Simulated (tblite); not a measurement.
Ba2ZnO3: GFN2-xTB, run from Python

These are simulated results from tblite 0.8.0, not measurements. The cell was built from a prototype and was relaxed with r2SCAN in plane waves (unnamed code). It may be hypothetical. All runs are without spin polarisation.

The symmetry is Immm (No. 71, orthorhombic); conventional cell a = 3.458 Å, b = 5.324 Å, c = 11.082 Å, 17.00 Å³ an atom. Around Ba lie 6 O at 2.51–2.89 Å; around O lie 2 Zn at 2.23 Å and 4 Ba at 2.69–2.89 Å; around Zn lie 6 O at 2.23–2.66 Å; around O lie 4 Ba at 2.51 Å and 2 Zn at 2.66 Å.

tblite solves periodic systems at the zone centre alone, so the script builds a cluster of 3×2×1 conventional cells (72 atoms), which folds in a coarse mesh of k points.

Input script:

```python
import json
from ase import Atoms
from ase.build import make_supercell
from ase.units import Bohr, GPa, Hartree
from tblite.interface import Calculator

atoms = Atoms(['Ba', 'O', 'Ba', 'O', 'Zn', 'O'],
              cell=[[-1.72902019, 2.66177437, 5.54114997], [1.72902019, -2.66177437, 5.54114997], [1.72902019, 2.66177437, -5.54114997]],
              scaled_positions=[[0.336172859, 0.336172859, 0.0], [0.872229828, 0.372229828, 0.5], [0.663827141, 0.663827141, 0.0], [0.127770172, 0.627770172, 0.5], [0.0, 0.0, 0.0], [0.5, 0.0, 0.5]],
              pbc=True)
cluster = make_supercell(atoms, [[0, 3, 3], [2, 0, 2], [1, 1, 0]])
calc = Calculator('GFN2-xTB', cluster.numbers, cluster.positions / Bohr, lattice=cluster.cell[:] / Bohr, periodic=cluster.pbc)
calc.set('temperature', 0.02 / Hartree)
calc.set('max-iter', 150)
res = calc.singlepoint()
levels = res.get('orbital-energies') * Hartree
nv = round(res.get('orbital-occupations').sum() / 2)
cells = len(cluster) // len(atoms)
out = {'energy_per_cell': res.get('energy') * Hartree / cells, 'homo': levels[nv - 1], 'lumo': levels[nv],
       'stress': (-res.get('virial') * Hartree / cluster.get_volume() / GPa).tolist(), 'charges': res.get('charges')[:len(atoms)].tolist(), 'electrons': 2 * nv / cells}
json.dump(out, open('results.json', 'w'))
for key, value in out.items():
    print(key, value)
```

Command: `python run.py`. It took 13 s on 1 thread of Arm Neoverse V1, on a shared host, peak memory 0.11 GiB.

Output:

```
------------------------------------------------------------
  cycle        total energy    energy error   density error
------------------------------------------------------------
      1     -141.1820588589  -1.4135237E+02   5.4163370E-01
      2     -158.0800719783  -1.6898013E+01   8.2386663E-01
      3     -166.3353552327  -8.2552833E+00   2.7268713E-01
      4     -161.3866756388   4.9486796E+00   4.2238954E-01
      5     -167.2304646321  -5.8437890E+00   5.9828572E-02
      6     -167.2332749095  -2.8102774E-03   3.6018086E-02
      7     -166.9905697688   2.4270514E-01   4.8165200E-02
      8     -167.0599189506  -6.9349182E-02   3.9361955E-02
      9     -167.1849687801  -1.2504983E-01   2.5930247E-02
     10     -167.2182930577  -3.3324278E-02   3.0033436E-02
     11     -167.2408185858  -2.2525528E-02   1.6057792E-02
     12     -167.2332055710   7.6130148E-03   1.3198131E-02
     13     -167.2440502654  -1.0844694E-02   1.1699909E-02
     14     -167.2460254140  -1.9751487E-03   8.5447235E-03
     15     -167.2462435891  -2.1817501E-04   7.2392180E-03
     16     -167.2454413742   8.0221490E-04   7.7516652E-03
     17     -167.2461450632  -7.0368906E-04   6.6340089E-03
     18     -167.2462259040  -8.0840786E-05   6.4576924E-03
     19     -167.2458827000   3.4320400E-04   6.9701873E-03
     20     -167.2457590370   1.2366302E-04   6.3990205E-03
     21     -167.2459665219  -2.0748491E-04   6.2553587E-03
     22     -167.2455852741   3.8124778E-04   6.6929847E-03
     23     -167.2455226114   6.2662768E-05   6.9979273E-03
     24     -167.2458500233  -3.2741198E-04   6.1520049E-03
     25     -167.2457622053   8.7818043E-05   6.2332164E-03
     26     -167.2457538499   8.3553995E-06   6.1356217E-03
     27     -167.2460755348  -3.2168487E-04   6.0140860E-03
     28     -167.2460950916  -1.9556868E-05   6.0404956E-03
     29     -167.2460843833   1.0708314E-05   6.0452609E-03
     30     -167.2457924657   2.9191761E-04   6.3782053E-03
     31     -167.2459455652  -1.5309953E-04   6.1704382E-03
     32     -167.2459610041  -1.5438833E-05   6.2389951E-03
     33     -167.2452424334   7.1857067E-04   7.6278152E-03
     34     -167.2452232783   1.9155080E-05   7.2218554E-03
     35     -167.2453047947  -8.1516352E-05   7.0542300E-03
     36     -167.2452305562   7.4238447E-05   7.1516445E-03
     37     -167.2448291628   4.0139340E-04   7.2186945E-03
     38     -167.2446485070   1.8065584E-04   7.0913764E-03
     39     -167.2447918297  -1.4332272E-04   6.8375944E-03
     40     -167.2449044858  -1.1265610E-04   6.8802104E-03
     41     -167.2448860686   1.8417206E-05   6.9043521E-03
     42     -167.2449025428  -1.6474154E-05   6.9871884E-03
     43     -167.2450578462  -1.5530348E-04   6.8898257E-03
     44     -167.2450979371  -4.0090829E-05   6.8371803E-03
     45     -167.2448897096   2.0822744E-04   7.3802276E-03
     46     -167.2436689381   1.2207716E-03   8.6590222E-03
     47     -167.2439692357  -3.0029768E-04   7.7883113E-03
     48     -167.2425660867   1.4031491E-03   8.6408989E-03
     49     -167.2429770037  -4.1091699E-04   8.1314682E-03
     50     -167.2438632715  -8.8626783E-04   7.5039136E-03
[... 5 lines left out ...]
     56     -167.2445243785  -7.0908948E-04   8.1832503E-03
     57     -167.2451024898  -5.7811139E-04   6.9707402E-03
     58     -167.2454461600  -3.4367017E-04   6.4015769E-03
     59     -167.2453229240   1.2323597E-04   6.2313117E-03
     60     -167.2460469202  -7.2399619E-04   5.2607136E-03
     61     -167.2470118130  -9.6489276E-04   3.8594081E-03
     62     -167.2470910804  -7.9267364E-05   3.5616845E-03
     63     -167.2470750470   1.6033331E-05   3.6369539E-03
     64     -167.2471388826  -6.3835557E-05   3.4541511E-03
     65     -167.2471913859  -5.2503315E-05   3.1107731E-03
     66     -167.2471908232   5.6270346E-07   3.1129042E-03
     67     -167.2471570376   3.3785567E-05   3.2328881E-03
     68     -167.2472306225  -7.3584875E-05   2.9738599E-03
     69     -167.2471762793   5.4343186E-05   3.2020200E-03
     70     -167.2472306951  -5.4415738E-05   3.0284884E-03
     71     -167.2473869823  -1.5628724E-04   2.4613682E-03
     72     -167.2474246084  -3.7626097E-05   2.2348161E-03
     73     -167.2474133070   1.1301413E-05   2.4043464E-03
     74     -167.2474099534   3.3535710E-06   2.2753057E-03
     75     -167.2474235713  -1.3617879E-05   2.0560563E-03
     76     -167.2473942331   2.9338194E-05   2.1903488E-03
     77     -167.2474109619  -1.6728827E-05   1.6291167E-03
     78     -167.2474623124  -5.1350441E-05   1.2657867E-03
     79     -167.2474882541  -2.5941737E-05   1.0588584E-03
     80     -167.2474837736   4.4805047E-06   1.1530295E-03
     81     -167.2475082059  -2.4432342E-05   6.8675151E-04
     82     -167.2475137411  -5.5351774E-06   6.1985479E-04
     83     -167.2475162267  -2.4855595E-06   5.8544468E-04
     84     -167.2475164446  -2.1790802E-07   5.7509200E-04
     85     -167.2475194376  -2.9930034E-06   5.0892869E-04
     86     -167.2475195099  -7.2340129E-08   5.0781976E-04
     87     -167.2475189925   5.1744382E-07   5.2258674E-04
     88     -167.2475201944  -1.2018939E-06   4.7807248E-04
     89     -167.2475202733  -7.8936523E-08   4.7672106E-04
     90     -167.2475207122  -4.3893610E-07   4.7143515E-04
     91     -167.2475210104  -2.9814049E-07   4.5353577E-04
     92     -167.2475209331   7.7310830E-08   4.5491543E-04
     93     -167.2475206258   3.0732375E-07   4.4894064E-04
     94     -167.2475206240   1.7091963E-09   4.4740462E-04
     95     -167.2475207028  -7.8733621E-08   4.4627974E-04
     96     -167.2475208506  -1.4781162E-07   4.4624604E-04
     97     -167.2475211065  -2.5593911E-07   4.4018915E-04
     98     -167.2475211017   4.8519269E-09   4.4032833E-04
     99     -167.2475211012   4.7208459E-10   4.3510554E-04
    100     -167.2475212788  -1.7755386E-07   4.2586003E-04
    101     -167.2475211314   1.4731285E-07   4.0420307E-04
    102     -167.2475214350  -3.0353951E-07   3.8157628E-04
    103     -167.2475210730   3.6196690E-07   3.6350983E-04
    104     -167.2475211755  -1.0253348E-07   3.5017987E-04
    105     -167.2475212746  -9.9037891E-08   3.4388503E-04
    106     -167.2475212559   1.8696454E-08   3.4407371E-04
    107     -167.2475208768   3.7907381E-07   3.2703957E-04
    108     -167.2475210014  -1.2459139E-07   3.2805313E-04
    109     -167.2475203935   6.0792004E-07   3.1668243E-04
    110     -167.2475199859   4.0759696E-07   3.0594405E-04
    111     -167.2475204345  -4.4859743E-07   3.0570910E-04
    112     -167.2475204437  -9.2602477E-09   3.0576001E-04
    113     -167.2475206242  -1.8049514E-07   3.0736429E-04
    114     -167.2475208306  -2.0632331E-07   3.0763399E-04
    115     -167.2475205981   2.3248538E-07   3.0928326E-04
    116     -167.2475205020   9.6093260E-08   2.9609724E-04
    117     -167.2475207490  -2.4701154E-07   2.7976545E-04
    118     -167.2475206297   1.1929623E-07   2.7362000E-04
    119     -167.2475211705  -5.4078782E-07   2.3027944E-04
    120     -167.2475218685  -6.9804835E-07   2.0181099E-04
    121     -167.2475220372  -1.6868759E-07   1.8268804E-04
    122     -167.2475225305  -4.9330413E-07   1.5016977E-04
    123     -167.2475225275   3.0119338E-09   1.5066436E-04
    124     -167.2475226055  -7.7960777E-08   1.3567999E-04
    125     -167.2475226835  -7.7983145E-08   1.2527566E-04
    126     -167.2475226410   4.2487670E-08   1.2273295E-04
    127     -167.2475227705  -1.2957250E-07   1.0549602E-04
    128     -167.2475227981  -2.7502637E-08   1.0148244E-04
    129     -167.2475226272   1.7083292E-07   1.0243324E-04
    130     -167.2475225476   7.9631036E-08   8.7630338E-05
    131     -167.2475226859  -1.3834452E-07   7.0631236E-05
    132     -167.2475226717   1.4190192E-08   7.2623430E-05
    133     -167.2475227007  -2.8916958E-08   6.0131111E-05
    134     -167.2475227595  -5.8844051E-08   4.9852634E-05
    135     -167.2475227259   3.3628965E-08   5.1860447E-05
    136     -167.2475227956  -6.9760461E-08   4.4138588E-05
    137     -167.2475227912   4.4737760E-09   4.4574463E-05
    138     -167.2475228102  -1.9049651E-08   4.5648719E-05
    139     -167.2475228241  -1.3914217E-08   4.0902155E-05
    140     -167.2475228311  -6.9866530E-09   3.9346911E-05
    141     -167.2475228399  -8.7923127E-09   3.6937546E-05
    142     -167.2475228500  -1.0094737E-08   3.6074021E-05
    143     -167.2475228484   1.5955948E-09   3.6849743E-05
    144     -167.2475228483   1.3778845E-10   3.6120170E-05
    145     -167.2475228471   1.1244481E-09   3.6277134E-05
    146     -167.2475228420   5.1331028E-09   3.4181029E-05
    147     -167.2475228413   7.3137585E-10   3.3969106E-05
    148     -167.2475228446  -3.2960941E-09   3.3492954E-05
    149     -167.2475228422   2.3907205E-09   3.5361926E-05
    150     -167.2475228418   3.4350478E-10   3.4092177E-05
------------------------------------------------------------

 total:                                  12.116 sec
tblite.exceptions.TBLiteRuntimeError: SCF not converged in 150 cycles
```

The self-consistent cycle didn't converge within its limit, so this run gives no property of the crystal.

xTB was fitted mostly to molecules, and a small cluster samples few k points, so gaps, pressures and kinks along a curve can be far from a solid's.

The runs are scalar-relativistic, without spin-orbit coupling.
